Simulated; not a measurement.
# Structures of CsBiSb: which is lowest?

Plane-wave DFT with scalar-relativistic PAW potentials, cutoff 420 eV, Γ-centred meshes chosen by cell and gap, Gaussian smearing with energies taken to zero width. Every cell was relaxed (cell and atoms) in a run of its own, within the symmetry of its start. Functional: PBE.

Relaxed structures (starts from databases or built by putting these elements on another compound's sites):
A. P4/nmm, 6 atoms in the computed cell, a = 5.115 Å, c = 8.708 Å; sites (symmetry × multiplicity) Cs -4m2 × 2, Sb 4mm × 2, Bi 4mm × 2; start: built
B. P4/nmm, 6 atoms in the computed cell, a = 5.882 Å, c = 8.169 Å; sites (symmetry × multiplicity) Cs 4mm × 2, Sb -4m2 × 2, Bi 4mm × 2; start: built

Q: Rank them by energy. Could pressure change the order?

A:
```tsv
structure	group	E − E(lowest) (meV/atom)	V (Å³/atom)	gap on mesh (eV)
B	P4/nmm	0.0	47.10	0.00
A	P4/nmm	278	37.97	0.00
```

B is lowest, 278 meV/atom under A. A is denser by 9.13 Å³/atom, so pressure favours it: ΔE/ΔV, with ΔE in eV and 1 eV/Å³ = 160.2 GPa, gives about 4.9 GPa for equal enthalpy if both cells were rigid, a rough figure since the two compress differently. Other structures may lie lower than all of these, and vibrations aren't counted.

Spin-orbit coupling is left out, which matters for the bands of heavy elements. For Tl, Pb and Bi spin-orbit coupling shifts energies too.

Run times: of two timed runs behind this (PBE cell relaxation; inputs of 6 atoms), the shorter needed 3.3 min of wall time and the longer 3.4 min, on one thread of Arm Neoverse V1. Launch command: `dft run input.yaml --threads 1 --pin off --max-ram 2560MiB --backend cpu --events-out ev --progress --plain --runs-dir out`. The hosts were shared with other jobs. The program was a development build.
